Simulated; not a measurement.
## H started on an O site in spinel ZnGa2O4, 56 atoms, charge −1

These are results of DFT, PBEsol, PAW, plane waves, not measurements.

Input:

```yaml
crystal:
  lattice:
    - [8.340016, 0.000000, 0.000000]
    - [0.000000, 8.340016, 0.000000]
    - [0.000000, 0.000000, 8.340016]
  atoms:
    - { symbol: Zn, position: [0.871888, 0.374896, 0.374786] }
    - { symbol: Zn, position: [0.377011, 0.876944, 0.374789] }
    - { symbol: Zn, position: [0.373894, 0.372162, 0.874875] }
    - { symbol: Zn, position: [0.123057, 0.125995, 0.126159] }
    - { symbol: Zn, position: [0.879275, 0.871074, 0.874576] }
    - { symbol: Zn, position: [0.624933, 0.624126, 0.121778] }
    - { symbol: Zn, position: [0.622530, 0.123863, 0.628209] }
    - { symbol: Zn, position: [0.126988, 0.628896, 0.625824] }
    - { symbol: Ga, position: [0.497863, 0.003493, 0.000032] }
    - { symbol: Ga, position: [0.748700, 0.248249, 0.995935] }
    - { symbol: Ga, position: [0.749974, 0.002224, 0.246936] }
    - { symbol: Ga, position: [0.999683, 0.500982, 0.002515] }
    - { symbol: Ga, position: [0.247937, 0.754505, 0.998668] }
    - { symbol: Ga, position: [0.002147, 0.997437, 0.496108] }
    - { symbol: Ga, position: [0.502910, 0.500229, 0.503767] }
    - { symbol: Ga, position: [0.249165, 0.247424, 0.502349] }
    - { symbol: Ga, position: [0.245987, 0.502073, 0.252251] }
    - { symbol: Ga, position: [0.500801, 0.247496, 0.251801] }
    - { symbol: Ga, position: [0.747798, 0.751486, 0.499962] }
    - { symbol: Ga, position: [0.252502, 0.998526, 0.750682] }
    - { symbol: Ga, position: [0.747910, 0.499973, 0.747159] }
    - { symbol: Ga, position: [0.004562, 0.748823, 0.247920] }
    - { symbol: Ga, position: [0.997754, 0.251502, 0.747305] }
    - { symbol: Ga, position: [0.496044, 0.747193, 0.749730] }
    - { symbol: O, position: [0.513229, 0.014711, 0.238415] }
    - { symbol: O, position: [0.741331, 0.239549, 0.236534] }
    - { symbol: O, position: [0.512178, 0.236199, 0.009842] }
    - { symbol: O, position: [0.739881, 0.008662, 0.007873] }
    - { symbol: O, position: [0.010193, 0.509872, 0.241350] }
    - { symbol: O, position: [0.237789, 0.741072, 0.239138] }
    - { symbol: O, position: [0.010626, 0.739258, 0.008054] }
    - { symbol: O, position: [0.236090, 0.510810, 0.013311] }
    - { symbol: O, position: [0.015396, 0.011486, 0.736508] }
    - { symbol: O, position: [0.236734, 0.237102, 0.737305] }
    - { symbol: O, position: [0.014009, 0.241970, 0.508850] }
    - { symbol: O, position: [0.235851, 0.009282, 0.510645] }
    - { symbol: O, position: [0.258034, 0.263346, 0.260001] }
    - { symbol: O, position: [0.486213, 0.261984, 0.492891] }
    - { symbol: O, position: [0.258458, 0.490710, 0.489925] }
    - { symbol: O, position: [0.511799, 0.514104, 0.742877] }
    - { symbol: O, position: [0.739818, 0.736674, 0.740003] }
    - { symbol: O, position: [0.515680, 0.737993, 0.511930] }
    - { symbol: O, position: [0.741432, 0.513614, 0.506747] }
    - { symbol: O, position: [0.761149, 0.764112, 0.262862] }
    - { symbol: O, position: [0.986914, 0.986054, 0.262951] }
    - { symbol: O, position: [0.989166, 0.759305, 0.485125] }
    - { symbol: O, position: [0.765286, 0.986899, 0.491685] }
    - { symbol: O, position: [0.763213, 0.255663, 0.761960] }
    - { symbol: O, position: [0.993440, 0.486912, 0.762573] }
    - { symbol: O, position: [0.989375, 0.260905, 0.987538] }
    - { symbol: O, position: [0.762768, 0.488431, 0.986728] }
    - { symbol: O, position: [0.262701, 0.760240, 0.761057] }
    - { symbol: O, position: [0.489036, 0.989448, 0.760459] }
    - { symbol: O, position: [0.489777, 0.760331, 0.987623] }
    - { symbol: O, position: [0.262074, 0.988788, 0.986164] }
    - { symbol: H, position: [0.489319, 0.484759, 0.258726] }
  symmetry: { detect: false }
kpoints:
  mp_grid: { grid: [1, 1, 1], shift: [0.25, 0.25, 0.25] }
hamiltonian:
  xc: pbesol
total_charge: -1
scf:
  occupations: { method: fermi_dirac, width: 0.01 }
relax:
  f_tol: 0.03
  max_steps: 80
  escape_saddle: false
  adjacent_minimum: "off"
output:
  forces: true
  eigenvalues: true
  populations: true
  charged_corrections: { epsilon: 10.4 }
  write_density: true
  write_potential: true
  elf: true
  volumetric_format: npy
```

Started with:

```sh
dft run in.yaml --threads 8 --pin off --max-ram 17100MiB --runs-dir r --events-out ev --progress --plain
```

The program printed, less machine lines and repeats, with […] for rows cut from tables:

```
Pseudopotentials: kind: paw
Functional definition: PBEsol
  exchange = pbesol_x
  correlation = pbesol_c
Crystal: 56 atoms, lattice volume = 580.097 Å³
Basis set: ecut = 420 eV, 11363 PW (Γ), exchange–correlation on 120×120×120 points (8 copies of the dense FFT grid, shifted against one another)
Bands: 302, of which v1, the nominal top of the filled ones, is band 246 counted from 1 (245 counted from 0)
Symmetry: 1 space group operations
k-points: 1
Non-local potential: Zn, projectors of the file, l = 0: 2, l = 1: 2, l = 2: 3, l = 3: 1
Non-local potential: Ga, projectors of the file, l = 0: 2, l = 1: 2, l = 2: 3, l = 3: 1
Non-local potential: O, projectors of the file, l = 0: 2, l = 1: 2, l = 2: 1
Non-local potential: H, projectors of the file, l = 0: 2, l = 1: 1
PAW form: soft (Blöchl's): semilocal exchange-correlation on the pseudo side does not see the compensation charge
PAW frozen core: Zn, regenerated for the run's functional, and the local potential with it (the file was generated under x = pbe(κ = 0.804, μ = 0.2195149727645171), c = pbe(β = 0.06672455060314922))
PAW frozen core: Ga, regenerated for the run's functional, and the local potential with it (the file was generated under x = pbe(κ = 0.804, μ = 0.2195149727645171), c = pbe(β = 0.06672455060314922))
PAW frozen core: O, regenerated for the run's functional, and the local potential with it (the file was generated under x = pbe(κ = 0.804, μ = 0.2195149727645171), c = pbe(β = 0.06672455060314922))
PAW one-centre angular grid: Zn, 590 points (default); XC on 64 Gauss nodes
PAW one-centre angular grid: Ga, 590 points (default); XC on 64 Gauss nodes
PAW one-centre angular grid: O, 110 points (default); XC on 64 Gauss nodes
PAW one-centre angular grid: H, 110 points (default); XC on 64 Gauss nodes
Initial density: superposition of atomic densities (neutral atoms scaled as one to the charged cell's electrons: chi_scale 0, normalization atom), corrected by the library's trained network
Initial wavefunctions: pseudopotential atomic-orbital guess
Functional: x = pbesol(κ = 0.804, μ = 0.12345679012345678), c = pbesol(β = 0.046)
SCF iter   1: F=—  HF=-103548.063969 eV  |F-HF|=—  |Δ(HF+E_count)|=         —  Δρ=2.44e-2  dr2=2.38e0  ethr=1.77e-3  ⟨swp⟩=6.0  Hψ=1068  notcnv=0  defer=41
preconditioner: auto → Resta (q_TF=auto, 2.654 Å⁻¹)  ε∞=5.4  [insulator: Δε(μ)=0.586 eV  Ē_g=16.247 eV  σ=0.010 eV  W_gap=1.00  n_scr=178 (ndim 8)  ℏωp=34.2 eV  f_vac=0.023  D(μ)=0.00/eV (n_scr^D=0)  ε∞_Penn≈5.4]
SCF iter   2: F=—  HF=-103547.343890 eV  |F-HF|=—  |Δ(HF+E_count)|=   7.20e-1  Δρ=5.20e-3  dr2=1.23e-1  ethr=4.83e-4  ⟨swp⟩=2.0  Hψ=484  notcnv=0  defer=50
SCF iter   3: F=—  HF=-103547.308080 eV  |F-HF|=—  |Δ(HF+E_count)|=   3.58e-2  Δρ=2.93e-3  dr2=4.50e-2  ethr=2.49e-5  ⟨swp⟩=2.0  Hψ=392  notcnv=0  defer=50
[…]
SCF 1 converged in 8 iterations: F = -103547.299437 eV  dr2 = 2.93e-6
  greatest PAW one-centre occupation: 0.998 electrons in one spin orbital (limit 2), on the Ga atom at site 19 (counted from 0), in its partial waves of l = 2
relax step   1: F+E_penalty+E_count = -103547.29943657 eV  Δ(F+E_penalty+E_count) = +0.000e0 eV  max|allowed force component| = 1.092e0 eV/Å  Δτ_max = 0.0000 Å  (8 SCF iters, dr2 threshold 2.25e-5 eV, accepted)
Initial density: handed on by an earlier stage of this run
Initial wavefunctions: those handed on with the density
[…]
preconditioner: auto → Resta (q_TF=auto, 2.654 Å⁻¹)  ε∞=5.3  [insulator: Δε(μ)=0.759 eV  Ē_g=16.469 eV  σ=0.010 eV  W_gap=1.00  n_scr=178 (ndim 8)  ℏωp=34.2 eV  f_vac=0.010  D(μ)=0.00/eV (n_scr^D=0)  ε∞_Penn≈5.3]
[…]
SCF 2 converged in 6 iterations: F = -103547.749439 eV  dr2 = 4.54e-6
  greatest PAW one-centre occupation: 0.998 electrons in one spin orbital (limit 2), on the Ga atom at site 16 (counted from 0), in its partial waves of l = 2
relax step   2: F+E_penalty+E_count = -103547.74943872 eV  Δ(F+E_penalty+E_count) = -4.500e-1 eV  max|allowed force component| = 6.351e-1 eV/Å  Δτ_max = 0.0787 Å  (6 SCF iters, dr2 threshold 7.45e-5 eV, accepted)
[…]
preconditioner: auto → Resta (q_TF=auto, 2.654 Å⁻¹)  ε∞=5.3  [insulator: Δε(μ)=0.962 eV  Ē_g=16.476 eV  σ=0.010 eV  W_gap=1.00  n_scr=178 (ndim 8)  ℏωp=34.2 eV  f_vac=0.010  D(μ)=0.00/eV (n_scr^D=0)  ε∞_Penn≈5.3]
relax step   3: F+E_penalty+E_count = -103548.00245266 eV  Δ(F+E_penalty+E_count) = -2.530e-1 eV  max|allowed force component| = 2.230e-1 eV/Å  Δτ_max = 0.1949 Å  (6 SCF iters, dr2 threshold 2.52e-5 eV, accepted)
preconditioner: auto → Resta (q_TF=auto, 2.654 Å⁻¹)  ε∞=5.3  [insulator: Δε(μ)=0.985 eV  Ē_g=16.471 eV  σ=0.010 eV  W_gap=1.00  n_scr=178 (ndim 8)  ℏωp=34.2 eV  f_vac=0.010  D(μ)=0.00/eV (n_scr^D=0)  ε∞_Penn≈5.3]
relax step   4: F+E_penalty+E_count = -103548.02934966 eV  Δ(F+E_penalty+E_count) = -2.690e-2 eV  max|allowed force component| = 1.483e-1 eV/Å  Δτ_max = 0.0346 Å  (6 SCF iters, dr2 threshold 6.13e-6 eV, accepted)
preconditioner: auto → Resta (q_TF=auto, 2.654 Å⁻¹)  ε∞=5.3  [insulator: Δε(μ)=0.948 eV  Ē_g=16.473 eV  σ=0.010 eV  W_gap=1.00  n_scr=178 (ndim 8)  ℏωp=34.2 eV  f_vac=0.010  D(μ)=0.00/eV (n_scr^D=0)  ε∞_Penn≈5.3]
SCF 5 converged in 6 iterations: F = -103548.038091 eV  dr2 = 5.08e-7
  greatest PAW one-centre occupation: 0.998 electrons in one spin orbital (limit 2), on the Ga atom at site 14 (counted from 0), in its partial waves of l = 2
relax step   5: F+E_penalty+E_count = -103548.03809090 eV  Δ(F+E_penalty+E_count) = -8.741e-3 eV  max|allowed force component| = 6.628e-2 eV/Å  Δτ_max = 0.0550 Å  (6 SCF iters, dr2 threshold 2.71e-6 eV, accepted)
[…]
preconditioner: auto → Resta (q_TF=auto, 2.654 Å⁻¹)  ε∞=5.3  [insulator: Δε(μ)=0.968 eV  Ē_g=16.470 eV  σ=0.010 eV  W_gap=1.00  n_scr=178 (ndim 8)  ℏωp=34.2 eV  f_vac=0.010  D(μ)=0.00/eV (n_scr^D=0)  ε∞_Penn≈5.3]
[…]
SCF 6 converged in 7 iterations: F = -103548.039272 eV  dr2 = 7.63e-8
relax step   6: F+E_penalty+E_count = -103548.03927206 eV  Δ(F+E_penalty+E_count) = -1.181e-3 eV  max|allowed force component| = 6.524e-2 eV/Å  Δτ_max = 0.0691 Å  (7 SCF iters, accepted)
[…]
preconditioner: auto → Resta (q_TF=auto, 2.654 Å⁻¹)  ε∞=5.3  [insulator: Δε(μ)=0.973 eV  Ē_g=16.469 eV  σ=0.010 eV  W_gap=1.00  n_scr=178 (ndim 8)  ℏωp=34.2 eV  f_vac=0.010  D(μ)=0.00/eV (n_scr^D=0)  ε∞_Penn≈5.3]
[…]
SCF iter   5: F=—  HF=-103548.040878 eV  |F-HF|=—  |Δ(HF+E_count)|=   6.85e-6  Δρ=7.34e-6  dr2=5.51e-7  ethr=2.23e-9  ⟨swp⟩=2.0  Hψ=387  notcnv=0  defer=50
SCF iter   6: F=—  HF=-103548.040878 eV  |F-HF|=—  |Δ(HF+E_count)|=   1.59e-7  Δρ=4.12e-6  dr2=9.12e-8  ethr=2.03e-11  ⟨swp⟩=15.0  Hψ=2597  notcnv=0
SCF iter   7: F=-103548.040878 eV  HF=-103548.040878 eV  |F-HF|=1.54e-8  |Δ(HF+E_count)|=   5.55e-8  Δρ=1.55e-6  dr2=1.73e-8  ethr=1.85e-11  ⟨swp⟩=8.0  Hψ=1802  notcnv=0
SCF 7 converged in 7 iterations: F = -103548.040878 eV  dr2 = 1.73e-8
relax step   7: F+E_penalty+E_count = -103548.04087826 eV  Δ(F+E_penalty+E_count) = -1.606e-3 eV  max|allowed force component| = 1.594e-2 eV/Å  Δτ_max = 0.0230 Å  (7 SCF iters, accepted)
SCF converged after 7 iterations
Free energy (F): -103548.040878 eV
Harris-Foulkes:  -103548.040878 eV  (|F-HF|=1.54e-8)
Internal energy: -103548.040878 eV  (E = F + TS)
E sigma→0 (E₀):  -103548.040878 eV
Fermi energy:    12.147604 eV
--- Per-component energies (eV) ---
  E_band       = 100.742428
  E_kinetic    = 8385.108813
  E_local      = -51808.476882  (includes V_loc(G=0)·N_el)
  E_nonlocal   = 13410.270440
  E_hartree    = 22762.949962
  E_xc         = -4439.261019
  E_vxc        = -4254.697837  (∫ρ·V_xc dr)
  E_paw        = -50421.213923  (= ΣΔE_a)
  E_vpaw       = -11157.432157  (= ΣTr[D̂ρ^β])
  E_aug_tail   = 0.071555  (compensation charges beyond the density's cutoff)
  E_ewald      = -41458.770233
  E_core_change = 21.280410  (= ΣΔE_core)
  E_smearing   = -0.000000  (= −TS)
  E_closure    = 0.000000  (closes the sum)
  E_deformation_potential = -16.912073  (in the stress; not in F)
  Σ components = -103548.040878   (vs F -103548.040878, Δ=0.00e0)
--- Forces (eV/Å), atoms counted from 1 ---
  atom   1  Zn    -0.00099836     0.00289308     0.00111876
  atom   2  Zn    -0.00132841     0.00021740     0.00231842
  atom   3  Zn     0.00014552     0.00036453    -0.00057903
  atom   4  Zn     0.00381781     0.00904690     0.00853898
  atom   5  Zn     0.00189667    -0.00027265     0.00156648
  atom   6  Zn     0.00295173     0.00218827    -0.01048336
  atom   7  Zn    -0.00475999     0.00456252     0.00374940
  atom   8  Zn     0.00091314     0.00110230     0.00380750
  atom   9  Ga     0.00088882    -0.00051096     0.00576470
  atom  10  Ga     0.00330020     0.00283048    -0.00694574
  atom  11  Ga    -0.00632345    -0.01423062    -0.00419498
  atom  12  Ga     0.00323910     0.00205658     0.00684953
  atom  13  Ga     0.00394587     0.00223111    -0.00589794
  atom  14  Ga     0.00488065     0.00351577    -0.00039537
  atom  15  Ga     0.01594136     0.01031551     0.00352257
  atom  16  Ga    -0.00456947    -0.00523205    -0.00541067
  atom  17  Ga    -0.00352448    -0.00255667    -0.00466179
  atom  18  Ga    -0.00351946    -0.00718409     0.00150455
  atom  19  Ga     0.00313654    -0.00063270    -0.00197668
  atom  20  Ga     0.00025839    -0.00102556    -0.00196284
  atom  21  Ga    -0.01208982    -0.00470500    -0.00829919
  atom  22  Ga    -0.01208822    -0.00448054    -0.00373755
  atom  23  Ga    -0.00307162     0.00354343     0.00051790
  atom  24  Ga    -0.00762984    -0.00576012     0.00138729
  atom  25  O      0.00357552     0.00633880    -0.00147227
  atom  26  O     -0.00144064    -0.00131217     0.00473206
  atom  27  O     -0.00253549    -0.00210739     0.00014805
  atom  28  O     -0.00465514    -0.00101828     0.00177178
  atom  29  O     -0.00030002     0.00018905    -0.00029274
  atom  30  O      0.00350761    -0.00306855     0.00536183
  atom  31  O     -0.00295885    -0.00288776    -0.00191796
  atom  32  O     -0.00324511    -0.00101196     0.00198041
  atom  33  O     -0.00050922    -0.00174712    -0.00002797
  atom  34  O      0.00209905     0.00207845    -0.00067979
  atom  35  O      0.00365528     0.00258465    -0.00188713
  atom  36  O      0.00067525    -0.00071780    -0.00249402
  atom  37  O     -0.00613661    -0.00083542    -0.00221656
  atom  38  O     -0.00095283    -0.00333687     0.00562998
  atom  39  O     -0.00508371    -0.00135398    -0.00006809
  atom  40  O      0.00393933     0.00246666     0.00471171
  atom  41  O      0.00071949    -0.00199839     0.00269073
  atom  42  O     -0.00252318    -0.00261004     0.00067011
  atom  43  O      0.00114776    -0.00222455     0.00278040
  atom  44  O      0.01397195     0.01541907    -0.00069837
  atom  45  O     -0.00631233    -0.00394274     0.00122297
  atom  46  O     -0.00240962     0.00118038     0.00056338
  atom  47  O      0.00656871    -0.00244153     0.00027494
  atom  48  O      0.00349877    -0.00181162     0.00229571
  atom  49  O     -0.00196448     0.00096673     0.00549202
  atom  50  O     -0.00031940    -0.00050329    -0.00469727
  atom  51  O      0.00870419     0.00250032    -0.00380238
  atom  52  O     -0.00041390    -0.00127445    -0.00251734
  atom  53  O      0.00448003    -0.00239498     0.00257764
  atom  54  O      0.00437191     0.00808687    -0.00608234
  atom  55  O      0.00251481     0.00042375    -0.00464240
  atom  56  H     -0.00705706    -0.00187468     0.00453620
  max |Σ_I F_I| component: 4.42e-5 eV/Å
--- Charged-cell corrections in eV (Makov–Payne, q = -1.000 e, ε = 10.400) ---
  F (periodic)     = -103548.040878  (uncorrected; the corrections below are reported, never added to it)
  E_corr1          = +0.235519  (monopole, q²α_M/2εL)
  F Makov-Payne    = -103547.805359  (F + E_corr1; no measured alignment; for a localised charge, not one spread in a band: unchecked)
--- Band table (eV) ---
  k-point 0: bands = ["-10.5225", "-10.2199", "-10.1811", "-10.1314", "-9.7465", "-9.7007", "-9.6488", "-9.3957", "-9.2654", "-9.2460", "-9.1562", "-9.1341", "-9.0830", "-9.0432", "-9.0429", "-9.0146", "-8.9932", "-8.9831", "-8.9717", "-8.9259", "-8.9059", "-8.8807", "-8.8597", "-8.8560", "-8.8288", "-8.8197", "-8.8096", "-8.8046", "-8.7925", "-8.7843", "-8.7682", "-4.7369", "-4.6995", "-4.6941",  …
--- Relaxed structure (7 steps of the walk, 7 accepted, 0 SCFs on fresh bases) ---
  F+E_penalty+E_count = -103548.04087826 eV   max|allowed force component| = 1.594e-2 eV/Å
  atoms:
    - { symbol: Zn, position: [0.8718768424236836, 0.3727846107172388, 0.3764728445044357] }
    - { symbol: Zn, position: [0.373182381016196, 0.8715544715510931, 0.37639831667782625] }
    - { symbol: Zn, position: [0.37335752505431397, 0.37300425975275403, 0.8775649639803171] }
    - { symbol: Zn, position: [0.12521345849644008, 0.1247762208645363, 0.12224578656250398] }
    - { symbol: Zn, position: [0.8756756795927186, 0.8753179945316714, 0.8740810952006393] }
    - { symbol: Zn, position: [0.6230443739820484, 0.6226865993640772, 0.12890537410901312] }
    - { symbol: Zn, position: [0.6267393345901373, 0.12497812664925452, 0.6242883386125515] }
    - { symbol: Zn, position: [0.12539472563612197, 0.6263522743134283, 0.6242791887469733] }
    - { symbol: Ga, position: [0.5014581024068867, -0.002403495023010472, -0.0017396159048079544] }
    - { symbol: Ga, position: [0.7495816872467057, 0.2500777493316696, 0.9995467655115177] }
    - { symbol: Ga, position: [0.7515263995675034, -0.0017101574223379967, 0.24878685275383972] }
    - { symbol: Ga, position: [0.9979498925379087, 0.5010868180562197, -0.0017610968836456792] }
    - { symbol: Ga, position: [0.25042157194744086, 0.7491893759283009, 0.9996080082408332] }
    - { symbol: Ga, position: [0.00041354855625168747, 1.0000564967662653, 0.49948394605821766] }
    - { symbol: Ga, position: [0.5003166767601476, 0.49997362924170824, 0.5103182951931133] }
    - { symbol: Ga, position: [0.24999510515193565, 0.2495603398420467, 0.49987426800247176] }
    - { symbol: Ga, position: [0.2357267249522572, 0.49811026460498253, 0.24976564872551058] }
    - { symbol: Ga, position: [0.4985438130050377, 0.23552676589724558, 0.24966299080200843] }
    - { symbol: Ga, position: [0.7501052615154672, 0.7498172290831322, 0.4992580194674647] }
    - { symbol: Ga, position: [0.250404817466038, 0.999636521548115, 0.7495624483953252] }
    - { symbol: Ga, position: [0.7507692433470894, 0.5007304687059074, 0.7509476071974197] }
    - { symbol: Ga, position: [-0.0014139387613596858, 0.7511403473706517, 0.24882303098813055] }
    - { symbol: Ga, position: [1.000014028081345, 0.25003533973145275, 0.7495196118708379] }
    - { symbol: Ga, position: [0.5010473824449675, 0.7503678969474742, 0.7509103240875251] }
    - { symbol: O, position: [0.5112742462973208, 0.004691140350347858, 0.23822334631980996] }
    - { symbol: O, position: [0.7347849877084116, 0.2390240078705254, 0.2389242967855859] }
    - { symbol: O, position: [0.5109619059575163, 0.23931892392057938, 0.014184950589226758] }
    - { symbol: O, position: [0.7387679197804664, 0.011395904482137086, 0.011145052107464484] }
    - { symbol: O, position: [0.0050131512367688775, 0.5109093941038197, 0.23825825969681302] }
    - { symbol: O, position: [0.23932511773145432, 0.7343830595284324, 0.23898421022041771] }
    - { symbol: O, position: [0.011740874257247767, 0.7383746346627008, 0.011194044917685301] }
    - { symbol: O, position: [0.23968415705747917, 0.5105557528801956, 0.01424114464254591] }
    - { symbol: O, position: [0.012042003252172567, 0.011707367882120097, 0.7379478778624369] }
    - { symbol: O, position: [0.23999819634986125, 0.2396342058946449, 0.7368199045762461] }
    - { symbol: O, position: [0.012497578920104509, 0.2397412366460839, 0.510151409406083] }
    - { symbol: O, position: [0.24014343635568094, 0.012152804563604585, 0.5101765945394] }
    - { symbol: O, position: [0.2660555281458935, 0.26563023713480716, 0.25929024416532065] }
    - { symbol: O, position: [0.4912962007588563, 0.2667427433717233, 0.48277765094718983] }
    - { symbol: O, position: [0.2671304348576031, 0.4908944998182261, 0.4828459977451463] }
    - { symbol: O, position: [0.510844348913779, 0.5105118701695219, 0.7424792077401807] }
    - { symbol: O, position: [0.738666317294855, 0.738373342224129, 0.7379648757361061] }
    - { symbol: O, position: [0.5111356698379279, 0.735476167100481, 0.5100910538748367] }
    - { symbol: O, position: [0.7357834417009551, 0.5108269722481673, 0.5100861384178929] }
    - { symbol: O, position: [0.7602050464563461, 0.7598622048833665, 0.2609758284308707] }
    - { symbol: O, position: [0.9894509607828492, 0.9890688943315783, 0.2603937676888533] }
    - { symbol: O, position: [0.9891260827305147, 0.760979944264378, 0.4872621220918778] }
    - { symbol: O, position: [0.7612714343391238, 0.9887905577777002, 0.48721346275365934] }
    - { symbol: O, position: [0.7606569808669618, 0.2627170409189403, 0.7609313469241767] }
    - { symbol: O, position: [0.989184918846297, 0.48951172173816243, 0.7604712419275654] }
    - { symbol: O, position: [0.9880430228333372, 0.2628639549933887, 0.9885168044555235] }
    - { symbol: O, position: [0.7591062951009061, 0.4896677391516212, 0.9895939756215207] }
    - { symbol: O, position: [0.26302411601486964, 0.7603286072776063, 0.7610105145199039] }
    - { symbol: O, position: [0.48983626420825516, 0.9888246475340203, 0.7605220439428023] }
    - { symbol: O, position: [0.48998983643476085, 0.758734522040599, 0.9896495095315381] }
    - { symbol: O, position: [0.26320073054652504, 0.9876478331946708, 0.9885346154075014] }
    - { symbol: H, position: [0.508686157407617, 0.5078239186878434, 0.2541014935137953] }
--- Löwdin populations: 56 sites ---
  site symbol       q [e]
     0     Zn     10.5535
     1     Zn     10.5536
[…]
    54      O      6.7725
    55      H      1.3191
  spilling = 0.004793 (of n_electrons = 492.000000)
```

Total energies depend on the potentials used, so only differences within one code and one set of settings carry meaning.

One k point and one spin start were run, so the state needn't be the lowest, and an added charge can sit in a band of the host.

Time: 62 s of wall time on 8 threads of a Neoverse-V1 processor, on a host shared with other runs; peak host memory 1.4 GiB.
